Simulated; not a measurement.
Input and command of a plane-wave DFT calculation:

```yaml
crystal:
  lattice:
    - [-2.4167795475, 2.4167795475, 1.4957269952]
    - [2.4167795475, -2.4167795475, 1.4957269952]
    - [2.4167795475, 2.4167795475, -1.4957269952]
  atoms:
    - { symbol: B, position: [0.6, 0.2, 0.8] }
    - { symbol: B, position: [0.8, 0.6, 0.4] }
    - { symbol: B, position: [0.4, 0.8, 0.2] }
    - { symbol: B, position: [0.2, 0.4, 0.6] }
    - { symbol: C, position: [0.0, 0.0, 0.0] }
basis:
  ecutwfc: 420
kpoints:
  mp_grid: { grid: [6, 6, 6] }
hamiltonian:
  xc: pbe
scf:
  occupations: { method: gaussian, width: 0.1 }
  lower_state_search: "off"
output:
  forces: true
  stress: true
  eigenvalues: true
relax:
  adjacent_minimum: "off"
  f_tol: 0.04
  max_steps: 70
  cell: { stress_tol: 0.4 }
```

```bash
dft run input.yaml --threads 1 --pin off --max-ram 2560MiB --backend cpu --events-out ev --progress --plain --runs-dir out
```

Processor: Intel(R) Xeon(R) Processor @ 2.50GHz (Skylake/Cascade Lake), 1 thread, on a host shared with other jobs.

Q: How long does it run, and how much memory does it take?

A: About 84 s on 1 thread of Intel(R) Xeon(R) Processor @ 2.50GHz (Skylake/Cascade Lake) (shared host), peak memory 0.33 GiB. It solves 13 bands at 36 k points (the mesh reduced by the symmetry that the task leaves, which can be less than the crystal's) with about 627 plane waves (on the last cell), in 94 SCF iterations over 17 ionic steps.
